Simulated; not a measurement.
An input:

```yaml
crystal:
  lattice:
    - [2.8008298103, 0.0, 0.0]
    - [-1.4004149052, 2.4255897674, 0.0]
    - [0.0, 0.0, 9.1504012124]
  atoms:
    - { symbol: Ir, position: [1.0, 1.0, 1.0] }
    - { symbol: Ir, position: [1.0, 1.0, 0.5] }
    - { symbol: Ir, position: [0.3333333333, 0.6666666667, 0.25] }
    - { symbol: Ir, position: [0.6666666667, 0.3333333333, 0.75] }
hamiltonian:
  xc: lda
  pseudopotentials:
    kind: paw
    paw:
      Ir: "pseudopotentials/Ir.paw"
basis:
  ecutwfc: 420
  fft_grid_basis: typed
kpoints:
  mp_grid: { grid: [15, 15, 4], shift: [0, 0, 0] }
magnetization:
  spin_polarized: false
scf:
  occupations: { method: fermi_dirac, width: 0.1 }
  lower_state_search: "off"
output:
  stress: true
  write_density: true
  write_potential: true
  elf: true
  volumetric_format: npy
```

Terminal output

```
Warning: the record states the generating functional pbe (its physics header spells it `PBE`), which answers neither for hamiltonian.xc's functional nor for the lda family's — results may be inconsistent (PPs are generated against a specific XC)
Engine: dft, aarch64-unknown-linux-gnu
Pseudopotentials: kind: paw
Pseudopotential: Ir, paw, valence charge 17, recommended cutoff 420 eV (normal) 
Functional definition: SPW92
  exchange = slater_x
  correlation = pw_c
Crystal: 4 atoms, lattice volume = 62.165 Å³
Basis set: ecut = 420 eV, 1207 PW (Γ)
Bands: 41, of which v1, the nominal top of the filled ones, is band 34 counted from 1 (33 counted from 0)
Symmetry: 24 space group operations
Space group: P63/mmc (ITA 194), of the structure as read, at distance tolerance 4.0e-5 Å
k-points: 81 of 900
Non-local potential: Ir, projectors of the file, l = 0: 3, l = 1: 2, l = 2: 2, l = 3: 1
PAW form: soft (Blöchl's): semilocal exchange-correlation on the pseudo side does not see the compensation charge
PAW frozen core: Ir, regenerated for the run's functional, and the local potential with it (the file was generated under x = pbe(κ = 0.804, μ = 0.2195149727645171), c = pbe(β = 0.06672455060314922))
PAW one-centre angular grid: Ir, 590 points (default); XC on 64 Gauss nodes
Initial density: superposition of atomic densities (neutral atoms: chi_scale 0, normalization atom), corrected by the library's trained network
Initial wavefunctions: pseudopotential atomic-orbital guess
Functional: x = slater, c = lda
SCF iter   1: F=—  HF=-46652.698249 eV  |F-HF|=—  |Δ(HF+E_count)|=         —  Δρ=8.17e-3  dr2=1.40e-2  ethr=1.77e-3  ⟨swp⟩=5.3  Hψ=10590  notcnv=0  defer=4
SCF iter   2: F=—  HF=-46652.699602 eV  |F-HF|=—  |Δ(HF+E_count)|=   1.35e-3  Δρ=4.49e-3  dr2=4.08e-3  ethr=2.05e-5  ⟨swp⟩=2.0  Hψ=5129  notcnv=0  defer=6
SCF iter   3: F=—  HF=-46652.699394 eV  |F-HF|=—  |Δ(HF+E_count)|=   2.08e-4  Δρ=3.28e-4  dr2=3.04e-5  ethr=6.00e-6  ⟨swp⟩=2.0  Hψ=4594  notcnv=0  defer=6
SCF iter   4: F=—  HF=-46652.699392 eV  |F-HF|=—  |Δ(HF+E_count)|=   1.85e-6  Δρ=7.73e-5  dr2=2.51e-6  ethr=4.47e-8  ⟨swp⟩=2.3  Hψ=5571  notcnv=0  defer=6
SCF iter   5: F=—  HF=-46652.699392 eV  |F-HF|=—  |Δ(HF+E_count)|=   5.63e-9  Δρ=1.74e-5  dr2=1.26e-7  ethr=3.69e-9  ⟨swp⟩=2.4  Hψ=4812  notcnv=0  defer=6
SCF iter   6: F=-46652.699392 eV  HF=-46652.699392 eV  |F-HF|=4.16e-9  |Δ(HF+E_count)|=   1.49e-8  Δρ=3.70e-6  dr2=7.87e-9  ethr=1.47e-10  ⟨swp⟩=7.7  Hψ=17979  notcnv=0
SCF 1 converged in 6 iterations: F = -46652.699392 eV  dr2 = 7.87e-9
SCF converged after 6 iterations
Free energy (F): -46652.699392 eV
Harris-Foulkes:  -46652.699392 eV  (|F-HF|=4.16e-9)
Internal energy: -46652.548952 eV  (E = F + TS)
E sigma→0 (E₀):  -46652.624172 eV
Entropy (-TS):   -0.150440 eV (-37.610 meV/atom)
Fermi energy:    22.568709 eV
--- Per-component energies (eV) ---
  E_band       = -524.508692
  E_kinetic    = 2479.092595
  E_local      = -4715.845604  (includes V_loc(G=0)·N_el)
  E_nonlocal   = 318.013466
  E_hartree    = 1768.467776
  E_xc         = -1059.675551
  E_vxc        = -1191.707119  (∫ρ·V_xc dr)
  E_paw        = -35811.520425  (= ΣΔE_a)
  E_vpaw       = -950.995652  (= ΣTr[D̂ρ^β])
  E_aug_tail   = 0.000197  (compensation charges beyond the density's cutoff)
  E_ewald      = -9632.727815
  E_core_change = 1.646409  (= ΣΔE_core)
  E_smearing   = -0.150440  (= −TS)
  E_closure    = 0.000000  (closes the sum)
  Σ components = -46652.699392   (vs F -46652.699392, Δ=0.00e0)
--- Stress (GPa, compression-positive) ---
      -34.191141       0.000000       0.000000
        0.000000     -34.191141       0.000000
        0.000000       0.000000     -34.391216
  P = ⅓ Tr σ = -34.2578 GPa (-342.578 kbar)
--- Band table (eV; the first three rows and the last of 81) ---
  k-point 0: bands = ["-70.1270", "-70.1114", "-70.0993", "-70.0836", "-27.1672", "-26.8951", "-26.8865", "-26.6862", "-26.6862", "-26.6565", "-26.6565", "-26.6318", "-26.6318", "-26.6055", "-26.6018", "-26.6018", "12.3711", "14.4232", "14.4516", "15.3670", "18.7183", "18.7546", "19.1098", "19.1098", "19.1590", "19.1605", "19.1605", "19.5585", "19.5585", "19.6818", "19.6818", "21.0232", "21.0232", "21.6801", "21.6801", "22.0436", "22.2591", "22.2591", "23.1612", "23.1612", "28.7966"]
  k-point 1: bands = ["-70.1255", "-70.1154", "-70.0954", "-70.0852", "-27.1465", "-26.9977", "-26.7827", "-26.6833", "-26.6833", "-26.6639", "-26.6639", "-26.6275", "-26.6243", "-26.6243", "-26.6047", "-26.6047", "12.5296", "13.6726", "15.0293", "15.3623", "18.7236", "19.0860", "19.1560", "19.1560", "19.2019", "19.2133", "19.2133", "19.4856", "19.4856", "19.5961", "19.5961", "21.1323", "21.1323", "21.4209", "21.5840", "21.5840", "22.4172", "22.4172", "23.0440", "23.0440", "29.6606"]
  k-point 2: bands = ["-70.1213", "-70.1213", "-70.0894", "-70.0894", "-27.0872", "-27.0872", "-26.6900", "-26.6900", "-26.6752", "-26.6752", "-26.6752", "-26.6752", "-26.6130", "-26.6130", "-26.6130", "-26.6130", "12.9861", "12.9861", "15.2989", "15.2989", "18.9043", "18.9043", "19.2607", "19.2607", "19.2607", "19.2607", "19.4369", "19.4369", "19.4369", "19.4369", "20.2105", "20.2105", "21.3664", "21.3664", "21.3664", "21.3664", "22.7474", "22.7474", "22.7474", "22.7474", "31.6094"]
  k-point 80: bands = ["-70.0801", "-70.0801", "-70.0681", "-70.0681", "-27.0344", "-27.0344", "-27.0240", "-27.0240", "-26.9333", "-26.9333", "-26.9295", "-26.9295", "-26.7644", "-26.7644", "-26.7462", "-26.7462", "16.8908", "16.8908", "17.3036", "17.3036", "17.7397", "17.7397", "18.0637", "18.0637", "18.9526", "18.9526", "18.9649", "18.9649", "20.5634", "20.5634", "21.3709", "21.3709", "22.7811", "22.7811", "23.0462", "23.0462", "27.4069", "27.4069", "27.9637", "27.9637", "28.7284"]
```

Cost: the run behind this (4 atoms in its input) took 5.2 s (wall time) on 2 threads (processor not recorded). The program was a development build.
